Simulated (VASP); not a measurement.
Input of a VASP 6.6.1 run:

The input POSCAR:

```
SrTe
1.0
    0.0000000000      3.7248317955      3.7248317955
    3.7248317955      0.0000000000      3.7248317955
    3.7248317955      3.7248317955      0.0000000000
Sr Te
1 1
Direct
    0.0000000000      0.0000000000      0.0000000000
    0.2500000000      0.2500000000      0.2500000000
```

Contents of INCAR.step1:

```
ALGO = Normal
EDIFF = 1E-4
ENCUT = 520
GGA = PE
ISMEAR = 0
LASPH = True
LCHARG = False
LREAL = False
LWAVE = True
NBANDS = 15
NELM = 100
PREC = Accurate
SIGMA = 0.01
```

File INCAR.step2:

```
ALGO = Normal
EDIFF = 1E-7
ENCUT = 520
ISIF = 2
ISMEAR = 0
ISTART = 1
LASPH = True
LCHARG = False
LMIXTAU = True
LREAL = False
LWAVE = False
METAGGA = R2SCAN
NBANDS = 15
NELM = 100
PREC = Accurate
SIGMA = 0.01
```

Contents of KPOINTS:

```
k-points
0
Gamma
  4 4 4
```

Potentials or basis: VASP PAW PBE potentials, release 64 (Sr_sv, Te).

Command:

```console
$ cat potpaw_PBE.64/Sr_sv/POTCAR potpaw_PBE.64/Te/POTCAR > POTCAR
$ cp INCAR.step1 INCAR
$ mpirun -np 1 vasp_std > vasp.out
$ cp INCAR.step2 INCAR
$ mpirun -np 1 vasp_std > vasp.out
```

Question: Estimate the band gap on the k mesh.

Answer: 3.23 eV, indirect (least direct gap 3.36 eV).

Question: Estimate the pressure.

Answer: 0.0 GPa.

Caveat: the PAW data sets were made with another functional, which shifts forces and pressure a little; spin-orbit coupling is left out, which moves the levels of the heavy elements. r2SCAN opens gaps a little over a GGA but as a rule still falls short of measured ones.

Timing: the r2SCAN single point behind this (2 atoms in its input) needed 47 s (wall time) on one MPI rank of Intel Xeon Platinum 8488C (Sapphire Rapids). The host was shared with other jobs.
